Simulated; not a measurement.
An input (plane waves, PAW) for AuCu3-type YbZn₃ that has something wrong with it:

```yaml
crystal:
  lattice:
    - [4.2814925837, 0.0, 0.0]
    - [0.0, 4.2814925837, 0.0]
    - [0.0, 0.0, 4.2814925837]
  atoms:
    - { symbol: Yb, position: [0.0, 0.0, 0.0] }
    - { symbol: Zn, position: [0.0, 0.5, 0.5] }
    - { symbol: Zn, position: [0.5, 0.5, 0.0] }
    - { symbol: Zn, position: [0.5, 0.0, 0.5] }
basis:
  ecutwfc: "520 ev"
  ecutrho_ratio: 4
kpoints:
  mp_grid: { grid: [8, 8, 8] }
hamiltonian:
  xc: pbe
scf:
  occupations: { method: gaussian, width: 0.05 }
  max_iter: 80
output:
  forces: true
  stress: true
```

Launched as:
```sh
dft run input.yaml --threads 2 --pin off --max-ram 2662MiB --backend cpu --events-out ev --progress --plain --runs-dir out
```

Q: What is wrong with it?

A: A cutoff in the wrong unit. Against the sound input: basis.ecutwfc: 420 → "520 ev" (the cap on iterations is only a precaution).

What the program printed:

```
Error: YAML parse error: error: line 12 column 12: unknown unit factor `ev` — a unit is read by its exact case: `eV` is a unit here, `ev` is not
  --> <input>:12:12
   |
```

The input was refused before any iteration. Cost: 0.02 s on 2 threads of Arm Neoverse V2, with other jobs on the host, peak memory 0.02 GiB. The run before the change (PBE, 420 eV, 8×8×8 mesh) gave:

| run | P (GPa) | gap on the mesh (eV) | cell moment (μB) | largest force component (eV/Å) |
| --- | --- | --- | --- | --- |
| sound | 0.0 | metal | – | 0.000 |

The start was a prototype's sites filled with these elements, not a measured cell.

Of that run: Without a U the 4f levels of Yb lie too near the Fermi level, so their share of the states there, and what hangs on it, is overstated. Spin polarisation wasn't allowed in this run, so with an open shell this may not be the ground state.
